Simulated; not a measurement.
Runs of the program on CrN. The structure is cubic, space group F-43m (No. 216). Conventional cell: a = 4.753 Å, b = 4.753 Å, c = 4.753 Å, α = 90.00°, β = 90.00°, γ = 90.00°. Around Cr (site symmetry -43m) lie 4 N at 2.06 Å. N (site symmetry -43m) is surrounded by 4 Cr at 2.06 Å. The cell comes from a database or a generator and needn't be the stable form of this composition.

| task | level | U | cell | k mesh | hubbard projectors | double counting | gap on the mesh (eV) | pressure (GPa) | moment (μB) | relaxed volume (Å³/atom) |
| --- | --- | --- | --- | --- | --- | --- | --- | --- | --- | --- |
| relaxation of cell and atoms | LDA+U | Cr d U = 6 eV | relaxed | 10 × 10 × 10 | ortho-atomic (the default) | fll (the default) | none | 0.0 | 3.00 | 11.64 |
| relaxation of cell and atoms | LDA+U | Cr d U = 5 eV | relaxed | 10 × 10 × 10 | ortho-atomic (the default) | fll (the default) | none | 0.0 | 3.00 | 11.44 |
| phonons | PBEsol | - | as given | 7 × 7 × 7 | - | - | none | - | (a) | - |
| relaxation of cell and atoms | LDA+U | Cr d U = 8 eV | relaxed | 10 × 10 × 10 | ortho-atomic (the default) | fll (the default) | none | 0.0 | 3.00 | 12.14 |
| relaxation of cell and atoms | LDA | - | relaxed | 10 × 10 × 10 | - | - | none | 0.0 | 1.09 | 9.67 |
| phonons | LDA | - | as given | 7 × 7 × 7 | - | - | none | - | (b) | - |
| relaxation of cell and atoms | LDA+U | Cr d U = 4 eV | relaxed | 10 × 10 × 10 | ortho-atomic (the default) | fll (the default) | none | 0.0 | 3.00 | (c) |

Alike in all rows: potentials or basis built-in PAW; spin collinear, ferromagnetic start; cutoff (eV) 420; smearing fermi-dirac 0.05 eV.

**Question.** Estimate the missing entries.

**Answer.** (a) 2.38; (b) 2.30; (c) 11.26.

Caveats: a cell with one magnetic atom can't hold antiferromagnetic order, which such compounds often take; the PAW data sets come from PBE, with cores solved anew for the run's functional, which leaves a small shift of forces and pressure; the plane-wave basis is chosen anew once the cell has moved, so the energies of steps on either side of that aren't comparable (some runs); the magnetic or orbital state may not be the lowest (some runs); the volume moved by over 15 % (some runs).

A k mesh can miss the band edges.

A gap of «none» marks a metal or a gap under the smearing width.

Not every run made on this cell is shown here.

Wall times: LDA phonon run, 7 s; PBEsol phonon run, 10 s; LDA cell relaxation (2 atoms), 22 s; LDA+U cell relaxation (4 runs, 2 atoms), 26 to 34 s each. They ran on 2 threads of Intel Xeon Platinum 8488C (Sapphire Rapids) or Intel Xeon at 2.7 GHz. Launch command: `dft run input.yaml --threads 2 --pin off --max-ram 5632MiB --backend cpu --events-out ev --progress --plain --runs-dir out`. This isn't a like-for-like benchmark. The hosts were shared, so the times are rough. The program was a development build.
